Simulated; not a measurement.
TaC under strain: Ta-181 nuclear quadrupole resonance

Cell: a COD entry, relaxed with PBE at fixed cell and then changed (z compressed by 2 %, ions relaxed).

```
CELL_PARAMETERS angstrom
0.00000 2.24500 2.20010
2.24500 0.00000 2.20010
2.24500 2.24500 0.00000
ATOMIC_POSITIONS crystal
Ta 0.00000 0.00000 0.00000
C 0.50000 0.50000 0.50000
```

Atom numbers follow the list; atoms alike are taken as one site, whose name carries the number of the first.

Method: Kohn–Sham DFT, PBE, plane waves and PAW, scalar-relativistic, collinear spin, 420 eV cutoff, Γ-centred 18×18×18 k-points, Fermi–Dirac smearing 0.05 eV. Start moments as typed (μB): 1 on each Ta, none on the rest.

Ta-181: I = 7/2, Q = 3170 mb (year-2017 value). Static lattice, zero field.

Problem. At which frequencies do the Ta-181 NQR lines lie?

Solution. For I = 7/2 and η = 0 the lines are |C_Q|/14 times 1, 2 and 3; η shifts the lowest up most.

```csv
site,atoms,V_zz (10²¹ V/m²),C_Q (MHz),η,line frequencies (MHz)
Ta,1,-10.08,-773,0.00,"55.2, 110.4, 165.6"
```

An axis of threefold or higher order runs through Ta, so V_zz lies along it and η is zero.

With no gap above 0.1 eV, as in a metal, the gradients converge slowly in k; expect changes of a tenth or more on a denser mesh. Without spin–orbit coupling the gradients at and beside Ta can be off by some per cent, at some sites by more. With these PAW files V_zz is typically within 2 to 3 % of all-electron values, but misses above 10 % occur on Ta. The start moments die out, and the run ends without spin.

The run behind this (2 atoms in its input) took 34 s of wall time on one thread of Intel Xeon Platinum 8259CL (Skylake/Cascade Lake), with a peak memory of 0.66 GiB. Command: `dft run input.yaml --threads 1 --pin off --max-ram 3072MiB --backend cpu --events-out ev --progress --plain --runs-dir out`. The host was shared, so the time is rough. The program was a development build.
